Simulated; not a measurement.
Method: DFT PBE, scalar-relativistic, plane waves, PAW, and for the lanthanide a 4f-in-core norm-conserving potential. All cells share a 690 eV cutoff and Γ-centred k meshes spaced at most about 0.3 Å⁻¹ (about 0.25 or finer for metals, 2π included). No spin polarisation.

Each guess is relaxed in cell and atoms at zero pressure, on a coarse mesh first where it starts far from rest and then on a converged one. The steps can't lower the symmetry of the start, but it can rise. Energies are static (0 K, no zero-point motion).

Two unrelaxed guesses for TbBe₂H₂:

Guess 1.

```xyz
5
Lattice="4.3871 0.0000 0.0000 -2.1936 3.7994 0.0000 0.0000 0.0000 3.7988" Properties=species:S:1:pos:R:3 pbc="T T T"
Tb    0.0000    0.0000    1.8994
Be    0.0000    2.5329    0.0000
Be    2.1936    1.2664    0.0000
H     0.0000    2.5329    1.8994
H     2.1936    1.2664    1.8994
```

Guess 2.

```xyz
5
Lattice="-1.7300 1.7300 4.2140 1.7300 -1.7300 4.2140 1.7300 1.7300 -4.2140" Properties=species:S:1:pos:R:3 pbc="T T T"
Tb    0.0000    0.0000    0.0000
Be    1.7300    0.0000    2.1070
Be    0.0000    1.7300    2.1070
H     0.0000    0.0000    3.2040
H     0.0000    0.0000    5.2240
```

**Question.** Do they relax into the same structure? If not, which is lower?

**Answer.** No. Guess 1 ends lower, by 0.50 eV/atom. Guess 1: P6/mmm at 12.7 Å³/atom → P6/mmm at 9.9 Å³/atom; Guess 2: I4/mmm at 10.1 Å³/atom → I4/mmm at 10.4 Å³/atom. Counting H atoms around Be and Tb (those within 1.25 times the shortest such distance or 1.15 times the sum of covalent radii, 1.27 where that leaves under three; the shortest distance is added where it exceeds 1.18 times the sum of covalent radii), the end of guess 1 has Tb 6, Be 2 and the end of guess 2 has Tb 8, Be 4 from 2.3 Å. End of guess 1. Conventional cell: a = 3.999 Å, c = 3.576 Å. Tb has 6 H at 2.31 Å and 12 Be at 2.92 Å; Be has 2 H at 1.79 Å, 3 Be at 2.31 Å, 6 Tb at 2.92 Å and 6 H at 2.92 Å; around H lie 2 Be at 1.79 Å, 3 Tb at 2.31 Å and 3 H at 2.31 Å. End of guess 2. Conventional cell: a = 3.067 Å, c = 11.012 Å. Tb has 8 H at 2.39 Å, 4 Tb at 3.07 Å and 8 Be at 3.15 Å; Be is surrounded by 4 Be at 2.17 Å, 4 H at 2.33 Å, 4 Be at 3.07 Å and 4 Tb at 3.15 Å; H has 1 H at 1.99 Å, 4 Be at 2.33 Å and 4 Tb at 2.39 Å.

Ends held by symmetry can be saddle points. Neither end is the lowest form computed: that has space group P-3m1 (No. 164) and lies 20 meV/atom below the better end. With hydrogen, zero-point motion can shift such differences by 10 meV/atom or more. Some types were kept out of the candidates beforehand, so the set may lack a known form.

The lanthanide is trivalent by construction, without f bands, f moments or other valences.
